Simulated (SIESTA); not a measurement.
The system is MnO2.

```
Mn O
1.0
     2.43025   -1.48979    0.00000
     2.43025    1.48979    0.00000
    -0.00239    0.00000    3.42716
Mn O
1 2
Direct
  0.00000 0.00000 0.00000
  0.68790 0.68790 0.28890
  0.31210 0.31210 0.71110
```

The cell comes from a database or a generator and needn't be the stable form of this composition.

- Program: SIESTA 5.4.2
- Task: relaxation of cell and atoms
- Functional: PBE
- Potentials or basis: PseudoDojo 0.4 standard (PBE files)
- Basis: DZP (energy shift 0.002 Ry)
- Grid cutoff: 800 Ry
- Energy shift: 0.002 Ry
- k mesh: 8 × 8 × 6
- Occupations: fermi-dirac, width 0.05 eV
- Spin: collinear spin, random start
- Starting moments: [0.82, 0.0, 0.0] μB
- Hubbard terms: Mn d U = 3 eV

At the start: pressure 35.7 GPa; volume 8.27 Å³/atom.

**Question.** Where does the relaxation end?

**Answer.** Over 19 steps the energy falls by 453.5 meV/atom and the volume is 11.56 Å³/atom (+39.8 %); space group C2/m (No. 12, to 0.05 Å); moment 3.00 μB per cell.

Step by step:
```tsv
step	energy change (eV)	largest force (eV/Å)	pressure (GPa)	volume (Å³)
1	0.0000	2.8975	35.71	24.82
2	-0.3824	2.1417	25.99	25.48
3	-0.9188	0.4570	11.03	27.53
4	-0.9756	0.5579	7.93	28.21
5	-1.0803	0.5547	1.26	29.90
6	-1.1484	0.2774	-3.15	31.36
7	-1.1916	0.1115	-5.36	32.43
8	-1.2299	0.3393	-5.97	33.17
9	-1.2807	0.5430	-5.05	33.76
10	-1.3261	0.5363	-2.16	33.96
11	-1.3473	0.2839	0.21	33.80
12	-1.3537	0.0725	1.07	33.64
13	-1.3552	0.0287	0.78	33.66
14	-1.3569	0.0586	0.19	33.78
15	-1.3584	0.0884	-0.27	34.01
16	-1.3598	0.0843	-0.46	34.36
17	-1.3604	0.0398	-0.23	34.57
18	-1.3606	0.0090	0.00	34.65
19	-1.3606	0.0062	0.05	34.68
```

Final structure:
```
CELL_PARAMETERS angstrom
2.52428 -1.45863 -0.02110
2.52428 1.45863 -0.02110
-0.04613 0.00000 4.71017
ATOMIC_POSITIONS crystal
Mn 0.00000 0.00000 0.00000
O 0.67018 0.67018 0.20627
O 0.32982 0.32982 0.79373
```

Caveat: semicore shells carry a single zeta, which can move pressures by several GPa and volumes by a few percent; the electronic state changed during the relaxation; the volume moved by over 15 %; the basis of atomic orbitals isn't converged, which shifts pressures, moduli and gaps; a cell with one magnetic atom can't hold antiferromagnetic order, which such compounds often take.

Cost: the PBE+U cell relaxation behind this (3 atoms in its input) took 33 min of wall time on one thread of Arm Neoverse V1. The host was shared with other jobs.
